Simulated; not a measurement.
# LiF: phonon heat capacity and phonon entropy against temperature

Results calculated with an electronic-structure code, not measured. Harmonic vibrational free energy, entropy and heat capacity at constant volume, per atom, from the force constants of a q mesh, imaginary modes left out; plane waves with PAW datasets, Gamma-centred k mesh.

Structure of every row (space group Fm-3m, No. 225):
```
cell vectors (Å)
   0.0000     2.0340     2.0340
   2.0340     0.0000     2.0340
   2.0340     2.0340     0.0000
atoms (fractions of the cell vectors)
Li  0.00000  0.00000  0.00000
F   0.50000  0.50000  0.50000
```

Settings of every row: functional PBE; dispersion none; spin none; wave cutoff 420 eV; k mesh 12x12x12; occupations fixed; smearing width 0 eV; pressure 0 GPa; phonon method linear response; q mesh 4x4x4.

| row | temperature (K) | phonon heat capacity (kB/atom) | phonon entropy (kB/atom) | phonon free energy (meV/atom) |
| --- | --- | --- | --- | --- |
| 1 | 200 | 2.04 | 1.398 | 48.3 |
| 2 | 300 | ? | ? | ? |
| 3 | 400 | 2.693 | 3.072 | 8.8 |
| 4 | 500 | 2.797 | 3.685 | -20.4 |
| 5 | 600 | 2.856 | 4.201 | -54.4 |
| 6 | 700 | 2.893 | 4.644 | -92.6 |
| 7 | 800 | 2.917 | 5.032 | -134.3 |
| 8 | 900 | 2.934 | 5.377 | -179.2 |
| 9 | 1000 | 2.947 | 5.686 | -226.9 |

Question: what phonon heat capacity and phonon entropy should row 2 give?

Worked fit of phonon heat capacity. At high temperature a harmonic heat capacity falls short of its limit by a term in 1/T², so take t = (100 K / T)². The shown rows have t = 0.25, 0.0625, 0.04, 0.02778, 0.02041, 0.01562, 0.01235, 0.01. Least squares give phonon heat capacity = 2.9978 − 5.2375 × t + 5.626 × t² kB/atom; a straight line predicts inner rows, each left out in turn, worse (root mean square 0.022 against 0.00084 kB/atom). The rows lie off it by 0.000, 0.001, 0.000, -0.001, 0.000, 0.000, 0.000, 0.001. The constant, 2.9978 kB/atom, is to be held against the harmonic limit of 3 k_B an atom. The withheld row has t = 0.11111, so the fit gives 2.9978 − 5.2375 × (0.11111) + 5.626 × (0.11111)² = 2.485 kB/atom.

The calculation gave 2.492 kB/atom. The fit lies 0.007 kB/atom (0.77 % of the column's range) below it; its largest miss of a shown row is 0.001 kB/atom.

Worked fit of phonon entropy. Entropy rises as the heat capacity times the change of ln T, so take t = ln(T / 300 K). The shown rows have t = -0.4055, 0.2877, 0.5108, 0.6931, 0.8473, 0.9808, 1.0986, 1.204. Least squares give phonon entropy = 2.3567 + 2.47596 × t + 0.24881 × t² kB/atom; a straight line predicts inner rows, each left out in turn, worse (root mean square 0.066 against 0.014 kB/atom). The rows lie off it by 0.004, -0.018, -0.001, 0.009, 0.011, 0.008, 0.000, -0.012 (root mean square 0.0097 kB/atom), a smooth pattern that one more power would take up: the form is only approximate. The slope at t = 0, 2.48 kB/atom, estimates the heat capacity at 300 K. The withheld row has t = 0, so the fit gives 2.3567 + 2.47596 × (0) + 0.24881 × (0)² = 2.357 kB/atom.

The calculation gave 2.324 kB/atom. The fit lies 0.033 kB/atom (1.4 % of the value, 0.77 % of the column's range) above it; its largest miss of a shown row is 0.018 kB/atom.

The other values of row 2: phonon free energy 32.2 meV/atom.

The PBE phonon run behind this took 2.1 min of wall time on one thread of Arm Neoverse V2, with a peak memory of 0.85 GiB. Launch command: `dft run input.yaml --threads 1 --pin off --max-ram 2560MiB --backend cpu --events-out ev --progress --plain --runs-dir out`. The host was shared with other jobs. The program was a development build.
